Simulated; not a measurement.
This trial cell of Al5P2 was written down by chemical analogy (C2/c, No. 15). Its size is a guess.

```xyz
14
Lattice="6.9000 -2.7300 0.0000 6.9000 2.7300 0.0000 -0.8093 0.0000 5.9855" Properties=species:S:1:pos:R:3 pbc="T T T"
Al    3.3916    0.3986    4.1061
Al    3.7963   -0.3986    1.1133
Al   12.0066    0.5187    3.4656
Al   12.4113   -0.5187    0.4729
Al    9.5991   -0.3986    1.8795
Al    9.1944    0.3986    4.8722
Al    0.9841   -0.5187    2.5199
Al    0.5795    0.5187    5.5127
Al    6.6977   -0.3986    1.4964
Al    6.2930    0.3986    4.4892
P     4.5733   -1.0483    5.4708
P     4.9780    1.0483    2.4780
P     8.4174    1.0483    0.5148
P     8.0128   -1.0483    3.5075
```

Computed with an electronic-structure code, DFT PBE, scalar-relativistic, plane waves, PAW. Cutoff 420 eV, Gaussian smearing, Γ-centred meshes. Cell and atoms relax first on a coarse mesh, the cell is then made exact in the group found at 0.06 to 0.08 Å, and last on a converged mesh; the steps can't lower the symmetry of their start. No spin polarisation.

A guess keeps its type if space group and coordination stay and the shape of the cell changes little (axis ratios within about 15 %, angles within 6°); the volume may change.

Problem. Does it keep its structure type, or change into something else?

Solution. It doesn't keep its type. The symmetry stays C2/c (No. 15). The volume per atom grows by 8.1 %, from 16.1 to 17.4 Å³. The shortest distance goes from 2.31 Å (Al–P) to 2.46 Å (Al–P). Counting neighbours within 15 % of an atom's shortest distance, the start has Al 2/4, P 6 and the end Al 4/6, P 6. In detail, at the end around Al on a site of symmetry 1 lie 2 P at 2.46–2.48 Å, 2 Al at 2.70–2.73 Å, 2 Al at 2.92–2.96 Å and 5 Al at 3.15–3.30 Å; around Al on a second site of symmetry 1 lie 2 P at 2.48–2.57 Å and 7 Al at 2.70–2.99 Å; around P lie 6 Al at 2.46–2.68 Å; 1 more site not described.

```yaml
crystal:
  lattice:
    - [7.64585, -2.80358, 0.00000]
    - [7.64585, 2.80358, 0.00000]
    - [-1.01469, 0.00000, 5.68337]
  atoms:
    - { symbol: Al, position: [0.43344, 0.14808, 0.70270] }
    - { symbol: Al, position: [0.14808, 0.43344, 0.20270] }
    - { symbol: Al, position: [0.95453, 0.81853, 0.89935] }
    - { symbol: Al, position: [0.81853, 0.95453, 0.39935] }
    - { symbol: Al, position: [0.56656, 0.85192, 0.29730] }
    - { symbol: Al, position: [0.85192, 0.56656, 0.79730] }
    - { symbol: Al, position: [0.04547, 0.18147, 0.10065] }
    - { symbol: Al, position: [0.18147, 0.04547, 0.60065] }
    - { symbol: Al, position: [0.31734, 0.68266, 0.25000] }
    - { symbol: Al, position: [0.68266, 0.31734, 0.75000] }
    - { symbol: P, position: [0.24951, 0.54279, 0.57689] }
    - { symbol: P, position: [0.54279, 0.24951, 0.07689] }
    - { symbol: P, position: [0.75050, 0.45721, 0.42311] }
    - { symbol: P, position: [0.45721, 0.75050, 0.92311] }
```

The last run used a 6×6×6 mesh for its 14-atom cell and Gaussian smearing of 0.10 eV. Symmetry constrained the relaxation, so the result can be a saddle point. Another cell of the same search, in P-4m2, lies 116 meV/atom lower, so this cell isn't the stable form at this level.

In counts of neighbours, a slash parts the counts of unlike sites.

Cost: 3 of the runs behind this (PBE cell relaxation; inputs of 7 to 14 atoms) took 35 s to 2.9 min of wall time each, on one thread of Intel Xeon 6975P-C (Granite Rapids). Launch command: `dft run input.yaml --threads 1 --pin off --max-ram 2560MiB --backend cpu --events-out ev --progress --plain --runs-dir out`. The hosts were shared, so the times are rough. The program was a development build.
